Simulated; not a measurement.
A single-point calculation of a MoS₂ bilayer, stacking AA with the program, at the level r2SCAN. The cell was relaxed beforehand with r2SCAN+rVV10.

The input:
```yaml
crystal:
  lattice:
    - [3.1715134093, 0.0, 0.0]
    - [-1.5857567047, 2.7466111809, 0.0]
    - [0.0, 0.0, 43.3800358432]
  atoms:
    - { symbol: Mo, position: [0.3333333333, 0.6666666667, 0.2440303519] }
    - { symbol: S, position: [0.6666666667, 0.3333333333, 0.2799013516] }
    - { symbol: S, position: [0.6666666667, 0.3333333333, 0.2081633878] }
    - { symbol: Mo, position: [0.3333333333, 0.6666666667, 0.4014278515] }
    - { symbol: S, position: [0.6666666667, 0.3333333333, 0.4372948156] }
    - { symbol: S, position: [0.6666666667, 0.3333333333, 0.3655568518] }
  periodic: [true, true, false]
kpoints:
  mp_grid: { grid: [12, 12, 1] }
  band_path:
    path: [[0.0, 0.0, 0.0], [0.5, 0.0, 0.0], [0.3333333333, 0.3333333333, 0.0]]
    npoints: 1
hamiltonian:
  xc: r2scan
scf:
  occupations: { method: fixed }
  n_extra_bands: 5
output:
  forces: true
  stress: true
  eigenvalues: true
```

Run as `dft run input.yaml --threads 4 --pin off --max-ram 7372MiB --backend cpu --events-out ev --progress --plain --runs-dir out`. It took 16 s on 4 threads of Arm Neoverse V2 (shared host); peak host memory 1.3 GiB.

**Question.** What will the output look like, and what does it show?

**Answer.** The output, standing remarks left out:
```
Pseudopotential: Mo, paw, valence charge 14, recommended cutoff 500 eV (meta_gga)
Pseudopotential: S, paw, valence charge 6, recommended cutoff 500 eV (meta_gga)
Functional definition: r2SCAN
Crystal: 6 atoms, lattice volume = 377.880 Å³
Basis set: ecut = 500 eV, 9537 PW (Γ)
Bands: 31, of which v1, the nominal top of the filled ones, is band 26 counted from 1 (25 counted from 0)
Symmetry: 12 space group operations
Space group: P-6m2 (ITA 187)
k-points: 19 of 144 (time reversal used)
SCF iter   1: HF=-13564.148814 eV  Δρ=5.11e-3  dr2=1.12e-1
preconditioner: auto → Resta (q_TF=auto, 1.960 Å⁻¹)  ε∞=3.0  [insulator: Δε(μ)=1.568 eV  ℏωp=11.5 eV]
SCF iter   2: HF=-13564.242160 eV  Δρ=3.23e-3  dr2=6.10e-2
SCF iter   3: HF=-13564.238231 eV  Δρ=1.98e-3  dr2=6.19e-3
SCF iter   4: HF=-13564.243732 eV  Δρ=4.90e-4  dr2=1.47e-3
SCF iter   5: HF=-13564.243952 eV  Δρ=1.47e-4  dr2=4.77e-4
SCF iter   6: HF=-13564.243942 eV  Δρ=5.82e-5  dr2=3.07e-5
SCF iter   7: HF=-13564.244057 eV  Δρ=1.68e-5  dr2=1.44e-6
SCF iter   8: HF=-13564.244060 eV  Δρ=4.47e-6  dr2=1.48e-7
SCF iter   9: HF=-13564.244060 eV  Δρ=1.38e-6  dr2=1.28e-8
SCF 1 converged in 9 iterations: F = -13564.244060 eV  dr2 = 1.28e-8
NSCF: frozen V_eff on 3 k-points
SCF converged after 9 iterations
Free energy (F): -13564.244060 eV
Fermi energy:    -5.893169 eV
--- Forces (eV/Å), atoms counted from 1 ---
  atom   1  Mo      0.00000      0.00000    -0.01249
  atom   2  S       0.00000      0.00000    -0.03871
  atom   3  S       0.00000      0.00000    -0.00833
  atom   4  Mo      0.00000      0.00000      0.01249
  atom   5  S       0.00000      0.00000      0.00833
  atom   6  S       0.00000      0.00000      0.03871
--- 2D stress c σ (N/m, compression-positive) ---
        1.387315       0.000000       0.000000
        0.000000       1.387315       0.000000
        0.000000       0.000000       0.000000
  P = ½ c Tr σ = 1.3873 N/m
```
Only the leading digits can be foreseen; the rest is this run's record.

Levels at the listed points, from bands.tsv (eV from the Fermi energy, bands near the gap, counted from 0):
```tsv
# k_distance	band_21	band_22	band_23	band_24	band_25	band_26	band_27	band_28	band_29
# fermi_ev = -5.893169
# [0, 0, 0] at k_distance = 0.000000
# [0.5, 0, 0] at k_distance = 1.143807
# [0.3333333333, 0.3333333333, 0] at k_distance = 1.804184
# levels_relative_to = fermi_ev
0.000	-1.885	-1.885	-1.864	-0.396	0.000	2.700	2.700	2.724	2.724
1.144	-2.108	-1.355	-1.331	-0.981	-0.824	2.150	2.157	2.640	2.709
1.804	-3.253	-2.691	-2.402	-0.299	-0.272	1.524	1.527	2.911	3.135
```
In order the rows are Γ, M, K.

The r2SCAN gap is indirect, 1.52 eV (Γ to K), below the direct gap of 1.80 eV at K. The mean in-plane stress at these positions is +1.39 N/m, compression counted positive. The largest force is 0.04 eV/Å.

Values at 0 K without nuclear motion; spin polarisation is off, and the phase may be a hypothetical one.

Spin-orbit coupling is left out.
